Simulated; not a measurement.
# Cd2Se3, before and after

The guess for Cd2Se3 was proposed by analogy with related compounds (R-3m, No. 166). Its size is a guess.

start:

Space group R-3m:H (No. 166). a = 4.100 Å, b = 4.100 Å, c = 26.500 Å, α = 90.00°, β = 90.00°, γ = 120.00°
| atom | site | symmetry | x | y | z |
| --- | --- | --- | --- | --- | --- |
| Cd | 6c | 3m | 0.3333 | 0.6667 | 0.0667 |
| Se | 6c | 3m | 0.6667 | 0.3333 | 0.1233 |
| Se | 3a | -3m | 0.0000 | 0.0000 | 0.0000 |

These are results of DFT PBE, scalar-relativistic, plane waves, PAW, not measurements. Cutoff 420 eV, Gaussian smearing, Γ-centred meshes. Cell and atoms relax first on a coarse mesh, the cell is then made exact in the group found at 0.06 to 0.08 Å, and last on a converged mesh; the steps can't lower the symmetry of their start. No spin polarisation.

end:

Space group R-3m:H (No. 166). a = 4.068 Å, b = 4.068 Å, c = 24.885 Å, α = 90.00°, β = 90.00°, γ = 120.00°
```json
{"atom": "Cd", "site": "6c", "symmetry": "3m", "x": "0.6667", "y": "0.3333", "z": "0.7345"}
{"atom": "Se", "site": "6c", "symmetry": "3m", "x": "0.0000", "y": "0.0000", "z": "0.7936"}
{"atom": "Se", "site": "3a", "symmetry": "-3m", "x": "0.0000", "y": "0.0000", "z": "0.0000"}
```

The symmetry stays R-3m (No. 166). The end has the tetradymite type. The volume per atom shrinks by 7.5 %, from 25.7 to 23.8 Å³. The shortest distance goes from 2.80 Å (Cd–Se) to 2.77 Å (Cd–Se).

```yaml
Volume_per_atom: 23.8 Å³
Density: 6.4 g/cm³
Energy_over_the_elements: −0.20 eV/atom
Gap_on_the_12×12×12_mesh_of_the_5-atom_cell: 0 eV (a metal)
```

The zero of energy is the elements' standard structures at the same level; no fitted shifts are applied.

The last run used Gaussian smearing of 0.10 eV. No dispersion correction is applied, so the spacing and binding between layers, chains or molecules are poorly described. The reference form of Se is held partly by dispersion forces, which this level lacks. Symmetry constrained the relaxation, so the result can be a saddle point. Another cell of the same search, in R-3m, lies 150 meV/atom lower, so this cell isn't the stable form at this level.

Time and hardware: 3 of the runs behind this (PBE cell relaxation; inputs of 5 atoms) took 32 s to 5.6 min of wall time each, on one thread of Arm Neoverse V2. Launch command: `dft run input.yaml --threads 1 --pin off --max-ram 2560MiB --backend cpu --events-out ev --progress --plain --runs-dir out`. The hosts were shared, and the program was a development build.
